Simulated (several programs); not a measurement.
What each method gives for InGaP2 (ordering on zincblende)

InGaP2, ordered on the zincblende lattice (R3m) with 4 atoms a cell, relaxed with r2SCAN in the unnamed code, was computed with several methods. The symmetry is R3m (No. 160, trigonal); conventional cell a = 4.015 Å, c = 19.755 Å, 22.98 Å³ an atom. Ga has 4 P at 2.35–2.43 Å; In has 4 P at 2.50–2.55 Å; P has 3 Ga at 2.43 Å and 1 In at 2.55 Å; P has 1 Ga at 2.35 Å and 3 In at 2.50 Å. Spin-unpolarised throughout. Whether this structure exists isn't addressed.

```
Ga In P
1.0
     2.00741    1.15898    6.58493
    -2.00741    1.15898    6.58493
     0.00000   -2.31796    6.58493
Ga In P
1 1 2
Direct
  0.99978 0.99978 0.99978
  0.49942 0.49942 0.49942
  0.37012 0.37012 0.37012
  0.88068 0.88068 0.88068
```

Gaps and times are for a single point on this cell; volume and bulk modulus come from each method's own relaxation or energy curve at fixed shape, which is too stiff where a cell has free coordinates or axes. Times are rough, from shared hosts (Arm Neoverse N1; Arm Neoverse V1; Intel Xeon Platinum 8375C CPU @ 2.90GHz), and each method has its own mesh and cell size. A double dagger marks a value from a curve with shape and coordinates held. PM6 (MOPAC), PM7 (MOPAC), GFN2-xTB (tblite) treat a cluster of cells at its zone centre, which samples few k points: where these miss a band edge, the gap comes out too large for that reason alone. Gaps from k meshes are read at a limited set of points (mesh, symmetry points, PBE's band edges), so each method's own least gap may be somewhat smaller. xTB and the PM methods were fitted mostly to molecules, and can miss a solid's gap by electronvolts. Minimal bases can be far off for gaps. Times of the plane-wave ladder aren't listed, since it ran on unlike processors and cards. GLLB-SC's gap includes the derivative discontinuity. G0W0 is at finite bands, cutoff and mesh. d marks a direct gap, i an indirect one (no mark: not told apart), a dash a value that wasn't computed or didn't pass its checks.

| method | kind | gap (eV) | own volume (Å³/atom) | bulk modulus (GPa) | atoms computed | processor time |
| --- | --- | --- | --- | --- | --- | --- |
| light PBE (260 eV and a coarse mesh) | light plane-wave | 0.72 d | – | – | 4 | 2.2 s |
| PBE | semilocal | 0.68 d | 23.64 | 67‡ | 4 | – |
| PM6 (MOPAC) | semi-empirical | 6.11 | – | – | cluster | – |
| PM7 (MOPAC) | semi-empirical | 6.43 | – | – | cluster | – |
| r2SCAN | semilocal | 1.08 d | 22.98 | 77‡ | 4 | – |
| PBE/single zeta (GPAW) | small basis | 0.72 d | – | – | 4 | – |
| PBE/SZV (CP2K) | small basis | 1.09 d | 24.73‡ | 74‡ | 4 | – |
| GFN2-xTB (tblite) | tight binding | 1.26 | – | – | cluster | – |
| PBE/DZVP (CP2K) | small basis | 0.64 d | 23.84‡ | 71‡ | 4 | – |
| GLLB-SC (GPAW) | model potential | 1.42 | – | – | 4 | – |
| PBE+SOC | semilocal | 0.65 d | – | – | 4 | – |
| G0W0@PBE (140 eV screening cutoff) | many-body | 1.31 | – | – | 4 | – |
| G0W0@r2SCAN (140 eV screening cutoff) | many-body | 1.56 | – | – | 4 | – |

Against r2SCAN (1.08 eV) and with closed or daggered gaps left aside, the nearest gap at the points sampled is that of PBE/SZV (CP2K) (+0.01 eV) and the farthest that of PM7 (MOPAC) (+5.35 eV). r2SCAN is only a yardstick of convenience: semilocal gaps usually lie below measured ones, which GLLB-SC and hybrids aim to mend.

Volumes against r2SCAN's: PBE +2.9 %.

Runs without a result: GFN1-xTB (tblite) (single point).

Only the rows marked +SOC include spin-orbit coupling.
